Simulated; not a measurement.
# NaTaAg, a known structure type with other elements, at an estimated volume

```xyz
6
Lattice="-2.2582 3.6925 3.8398 4.5173 -0.0008 0.0014 2.2568 3.6915 -3.8396" Properties=species:S:1:pos:R:3 pbc="T T T"
Na    2.0723    3.7655    0.9540
Na    4.4339    3.7455   -2.1968
Ta    2.2695    5.9311   -1.3288
Ta    2.2485    1.4705   -1.4134
Ag    4.4833    1.6784   -0.1516
Ag    4.5049    5.7091   -0.1594
```

Method: r2SCAN, no spin polarisation; PAW, plane waves to 500 eV, 4×5×4 (shifted by 0.5, 0, 0.5 steps) mesh, cold occupations (width 0.0119 eV), atoms fixed.

Task: Which atom feels the largest force, and which way?

Result: The largest is on Ta3: 2.51 eV/Å, components (-0.54, 2.34, -0.74). It makes 114° with the line to a nearest neighbour, Ag6 at 2.53 Å.

Task: Describe some of the short contacts.

Result: Ta–Ag at 2.53 Å: least valence density 0.50 e/Å³ and ELF 0.32 there. Na–Ag at 2.83 Å: least valence density 0.11 e/Å³ and ELF 0.04 there. Na–Ta at 2.91 Å: least valence density 0.10 e/Å³ and ELF 0.05 there. Both are smooth PAW fields, read partly inside the augmentation spheres.

Task: What happens at the Fermi level?

Result: It is a metal, with about 5.5 states/eV a cell as the mean within 0.25 eV of the Fermi level, mostly Ta d (84 %).

Task: Is the cell too large or too small?

Result: The pressure is 2.8 GPa (compression positive), so with the atoms held at these fractions the cell would first expand; the forces are large, so a full relaxation may end otherwise. The principal stresses -2.9, 3.5, 7.8 GPa differ, so its shape would change too.

Task: Is it stable against the elements?

Result: 1.19 eV an atom against the elements' usual phases (free molecules for gases, crystals otherwise, with no correction for O₂ or N₂), so at this geometry it isn't bound against them. Relaxing would lower it.

Origin: a known structure type with other elements, at an estimated volume, so it need not be a known compound. Caveats: the k mesh is coarse if the cell is a metal; atoms or cell far from equilibrium.

Time and hardware: the run behind this (6 atoms in its input) needed 41 s on one thread (processor not recorded). The program was a development build.
